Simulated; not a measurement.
CdBr2 (CdCl2 type), relaxed with r2SCAN+rVV10, was run in a plane-wave code under altered settings. All numbers are computed, without spin polarisation but where a row says otherwise.

```
CELL_PARAMETERS angstrom
1.99076 1.14937 6.28369
-1.99076 1.14937 6.28369
0.00000 -2.29873 6.28369
ATOMIC_POSITIONS crystal
Cd 0.00000 0.00000 0.00000
Br 0.25027 0.25027 0.25027
Br 0.74973 0.74973 0.74973
```

The base run's other keys:
```yaml
kpoints:
  mp_grid: { grid: [4, 4, 4] }
hamiltonian:
  xc: hse06
scf:
  occupations: { method: fixed }
  n_extra_bands: 4
```

It takes 12 iterations with 1701 plane waves at 420 eV and 13 k points, and leaves a mean stress of +1.20 GPa. The gap over this mesh is 4.066 eV. It ran on 4 threads of AMD EPYC 7R13 Processor (Zen 3), on a shared host.

Outcomes, with energy and stress as changes against the base:
```
                                  setting    outcome  ΔF (meV/atom)  Δ mean stress (GPa)  gap on the mesh (eV)  iterations  wall time
 PBE hybrid, exx coeff 0.1, omega 0.5 1/Å  converged              –                 +0.8                 3.108          10       16 s
                    hamiltonian.xc: wpbeh  converged              –                 +0.1                 3.971          13       16 s
PBE hybrid, exx coeff 0.35, omega 0.3 1/Å  converged              –                 -0.3                 4.272          15       19 s
    PBE hybrid, exx coeff 0.3, unscreened  converged              –                 -0.3                 5.159          16       17 s
               scf.occupations: cold 0.05  converged            0.0                  0.0                 4.066          12       17 s
                       scf.mixing.ndim: 2  converged            0.0                  0.0                 4.066          16       17 s
```
A dash marks a value that wasn't obtained or can't be compared. Stress is positive in compression. The base took 16 s.

- PBE hybrid, exx coeff 0.1, omega 0.5 1/Å. That is 10 % exact exchange, screened with ω = 0.5 1/Å, against HSE06's 25 % screened at 0.208 1/Å. The mean stress moves by +0.8 GPa and the gap on the mesh by -0.958 eV (to 3.108). Totals of different functionals aren't comparable.
- hamiltonian.xc: wpbeh. The mean stress moves by +0.1 GPa and the gap on the mesh by -0.095 eV (to 3.971). It's another functional on the same cell, so totals aren't comparable.
- PBE hybrid, exx coeff 0.35, omega 0.3 1/Å. That is 35 % exact exchange, screened with ω = 0.3 1/Å, against HSE06's 25 % screened at 0.208 1/Å. The mean stress moves by -0.3 GPa and the gap on the mesh by +0.206 eV (to 4.272). Totals of different functionals aren't comparable.
- PBE hybrid, exx coeff 0.3, unscreened. That is 30 % exact exchange, at all ranges, against HSE06's 25 % screened at 0.208 1/Å. The mean stress moves by -0.3 GPa and the gap on the mesh by +1.093 eV (to 5.159). Totals of different functionals aren't comparable.

Within 1 meV an atom, 0.1 GPa and 0.005 eV of the base stay: scf.occupations: cold 0.05; scf.mixing.ndim: 2.

The runs are scalar-relativistic, without spin-orbit coupling.

The program warns that its thresholds are loose for a hybrid's stress.

The meshes of the hybrids are coarse, so their gaps aren't converged to the digits shown.
